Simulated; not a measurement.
The calculation used DFT PBE, scalar-relativistic, plane waves, PAW. All cells share a 420 eV cutoff and Γ-centred k meshes spaced at most about 0.3 Å⁻¹ (about 0.25 or finer for metals, 2π included). No spin polarisation.

These are static total energies at zero pressure.

Compare these two cells of CuRu2, each relaxed at this level.

A. Space group Fd-3m (No. 227), cubic, a = 7.099 Å. Around Cu lie 12 Ru at 2.94 Å and 4 Cu at 3.07 Å; Ru has 6 Ru at 2.51 Å and 6 Cu at 2.94 Å.

B. Space group P-6m2 (No. 187), hexagonal, a = 2.674 Å, c = 6.689 Å. Around Cu lie 6 Cu at 2.67 Å and 6 Ru at 2.68 Å; Ru has 1 Ru at 2.31 Å, 6 Ru at 2.67 Å and 3 Cu at 2.68 Å.

Task: Which would you expect to be lower, and how large is the difference?

Result: B is lower, by 0.40 eV/atom. A has the cubic Laves (C15) type, space group Fd-3m (No. 227), 14.9 Å³/atom and no gap on its mesh; B has space group P-6m2 (No. 187), 13.8 Å³/atom and no gap. Counting all near atoms (those within 1.25 times the shortest distance at each site; a plus sign parts nearer from farther groups), A has Cu 16, Ru 6+6 and B has Cu 12, Ru 1+9. The denser one is the lower, and pressure would at first widen the difference. Even the lower one lies +0.36 eV/atom against the reference forms of the elements (uncorrected), so neither is stable at this level. Both come from invented guesses.

Cells relaxed within their symmetry can be saddle points.
